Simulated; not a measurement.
AlNi2: rattling a relaxed structure

It was reached by relaxing an invented guess, and it needn't be the stable form of this composition.

Method: DFT PBE, scalar-relativistic, plane waves, PAW. Cutoff 420 eV; k points 18×18×8 on the computed 3-atom cell (Γ-centred); Gaussian smearing, width 0.10 eV; no spin polarisation.

The cell below (3 atoms, space group P-6m2 (No. 187)) is relaxed within its symmetry.

```
Al Ni
1.0
     2.64576    0.00000    0.00000
    -1.32288    2.29129    0.00000
     0.00000    0.00000    6.17178
Al Ni
1 2
Direct
  0.00000 0.00000 0.00000
  0.33333 0.66667 0.69235
  0.33333 0.66667 0.30765
```

For the test a repeat of it with 6 atoms (edges 2.65, 4.58, 6.17 Å) was strained at random (σ = 1.5 % a component), the atoms were moved at random (σ = 0.15 Å), and all was relaxed again on a coarse 8×6×4 mesh (in the run’s order of axes) with 0.20 eV smearing, with no symmetry imposed.

Trial moments died out on the coarse mesh, so the last step has no spin; another magnetic start might hold.

Question: Does it come back?

Answer: It doesn't return. The energy falls by 163 meV/atom on that mesh, the volume changes by -4.1 %, and the end has space group R3m (No. 160) at a loose tolerance. Relaxed again on an 18×18×18 mesh with 0.10 eV smearing, the new structure lies 162 meV/atom below the first (mesh in the axes of the run's cell; the cell below is made exact in the group named). Space group R3m (No. 160), trigonal, a = 2.672 Å, c = 17.404 Å. Around Al lie 6 Ni at 2.44–2.45 Å and 6 Al at 2.67 Å; around Ni on its first site lie 3 Al at 2.44 Å and 9 Ni at 2.53–2.67 Å; around Ni on its second site lie 3 Al at 2.45 Å and 9 Ni at 2.53–2.67 Å.

```xyz
3
Lattice="1.3361 0.7714 5.8015 -1.3361 0.7714 5.8015 0.0000 -1.5428 5.8015" Properties=species:S:1:pos:R:3 pbc="T T T"
Al    0.0000    0.0000    0.0014
Ni    0.0000    0.0000    9.7097
Ni    0.0000    0.0000   13.5052
```

Wall time of the runs with 3 to 6 atoms in the input, where recorded: PBE single point (2 runs), 8.2 to 16 s each; PBE cell relaxation (3 runs), 30 s to 3.1 min each. They ran on one thread of Intel Xeon 6975P-C (Granite Rapids). Launch command: `dft run input.yaml --threads 1 --pin off --max-ram 2560MiB --backend cpu --events-out ev --progress --plain --runs-dir out`. This isn't a like-for-like benchmark. The hosts were shared, so the times are rough. The program was a development build.
